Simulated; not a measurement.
# Bands of LuBi

```
Lu Bi
1.0
     0.00000    3.11766    3.11766
     3.11766    0.00000    3.11766
     3.11766    3.11766    0.00000
Lu Bi
1 1
Direct
  0.00000 0.00000 0.00000
  0.50000 0.50000 0.50000
```

Atom numbers follow the list: Lu1, Bi2.

The structure comes from a relaxation in the same program, started in the rocksalt type, and has space group Fm-3m. Whether it is a known phase or the ground state wasn't checked.

Spin–orbit coupling is left out, though it moves levels of the heavy atoms by tenths of an eV or more.

These are results of DFT, PBE, all-electron LAPW, scalar-relativistic, not measurements.

Sampling and basis: a Γ-centred 10×10×10 k mesh, Fermi–Dirac smearing of 0.08 eV, basis error target 0.5 meV/atom, no spin polarisation.

Points in fractions of the reciprocal vectors of this cell: Γ (0, 0, 0), X (0.5, 0, 0.5), U (0.625, 0.25, 0.625), K (0.375, 0.375, 0.75), L (0.5, 0.5, 0.5), W (0.5, 0.25, 0.75). The path joins them by straight lines in the order Γ–X–U–K–Γ–L–W–X; legs that retrace an earlier one aren't tabulated. Energies are in eV from the Fermi level.

**Question.** Metal or insulator at this level of theory?

**Answer.** No gap opens: metallic or semimetallic.

**Question.** Tabulate bands 34 to 39, counted from the lowest band of the run, along the path.

**Answer.** 
```tsv
k (1/Å)	point	band 34	band 35	band 36	band 37	band 38	band 39
0.00	Γ	0.78	0.78	0.78	1.11	1.11	1.11
0.14		-0.41	0.30	0.30	0.99	1.68	1.68
0.29		-1.71	-0.20	-0.20	0.71	2.00	2.03
0.43		-2.69	-0.57	-0.57	0.36	2.15	2.23
0.58		-3.29	-0.81	-0.81	0.04	2.32	2.36
0.72		-3.52	-0.95	-0.95	-0.22	2.09	2.50
0.86		-3.48	-1.01	-1.01	-0.37	1.50	2.63
1.01	X	-3.41	-1.02	-1.02	-0.43	1.21	2.68
1.06		-3.41	-1.18	-1.04	-0.32	1.29	2.71
1.11		-3.39	-1.50	-1.08	-0.15	1.50	2.80
1.16		-3.36	-1.86	-1.15	0.02	1.80	2.94
1.21		-3.32	-2.23	-1.23	0.18	2.14	3.13
1.26		-3.27	-2.58	-1.32	0.34	2.46	3.25
1.31		-3.20	-2.91	-1.41	0.52	2.72	3.15
1.36	U	-3.21	-3.13	-1.50	0.72	2.91	3.04
1.45		-3.38	-3.01	-1.64	0.94	2.86	2.96
1.54		-3.51	-2.86	-1.88	1.30	2.61	2.90
1.63		-3.57	-2.71	-2.08	1.65	2.33	2.87
1.72		-3.57	-2.71	-2.08	1.65	2.33	2.87
1.80		-3.51	-2.86	-1.88	1.30	2.61	2.90
1.89		-3.38	-3.01	-1.64	0.94	2.86	2.96
1.98	K	-3.21	-3.13	-1.50	0.72	2.91	3.04
2.13		-3.86	-2.82	-1.69	1.44	2.66	3.04
2.29		-4.03	-2.41	-1.73	2.21	2.26	2.90
2.44		-3.69	-1.88	-1.56	1.88	2.41	2.76
2.59		-2.91	-1.26	-1.18	1.56	2.17	2.28
2.74		-1.80	-0.59	-0.55	1.31	1.69	2.03
2.90		-0.44	0.18	0.19	1.16	1.34	1.61
3.05	Γ	0.78	0.78	0.78	1.11	1.11	1.11
3.17		-0.18	0.34	0.34	1.25	1.25	1.25
3.30		-1.35	-0.28	-0.28	1.28	1.42	1.42
3.42		-2.45	-0.82	-0.82	1.33	1.67	1.67
3.55		-3.41	-1.26	-1.26	1.48	1.99	1.99
3.67		-4.18	-1.59	-1.59	1.75	2.34	2.34
3.80		-4.71	-1.79	-1.79	2.14	2.63	2.63
3.92	L	-4.90	-1.85	-1.85	2.58	2.76	2.76
4.02		-4.85	-1.91	-1.84	2.51	2.55	2.77
4.13		-4.69	-2.07	-1.82	2.29	2.40	2.82
4.23		-4.43	-2.27	-1.81	2.01	2.32	2.90
4.33		-4.09	-2.48	-1.87	1.78	2.28	2.97
4.43		-3.69	-2.65	-2.05	1.71	2.27	2.92
4.53		-3.24	-2.76	-2.37	1.85	2.26	2.60
4.64	W	-2.80	-2.80	-2.77	2.08	2.27	2.27
4.71		-2.97	-2.71	-2.60	1.88	2.07	2.61
4.78		-3.11	-2.53	-2.37	1.46	2.04	2.90
4.85		-3.22	-2.26	-2.12	1.02	1.97	3.13
4.92		-3.31	-1.91	-1.83	0.58	1.85	3.29
4.99		-3.37	-1.52	-1.52	0.16	1.63	2.96
5.07		-3.40	-1.21	-1.17	-0.22	1.35	2.74
5.14	X	-3.41	-1.02	-1.02	-0.43	1.21	2.68
```

The run behind this (2 atoms in its input) needed 47 s (wall time) on one thread of Intel Xeon Platinum 8259CL (Skylake/Cascade Lake). The command was `dft run input.yaml --threads 1 --pin off --max-ram 2048MiB --backend cpu --events-out ev --progress --plain --runs-dir out`. The host was shared, so the time is rough. The program was a development build.
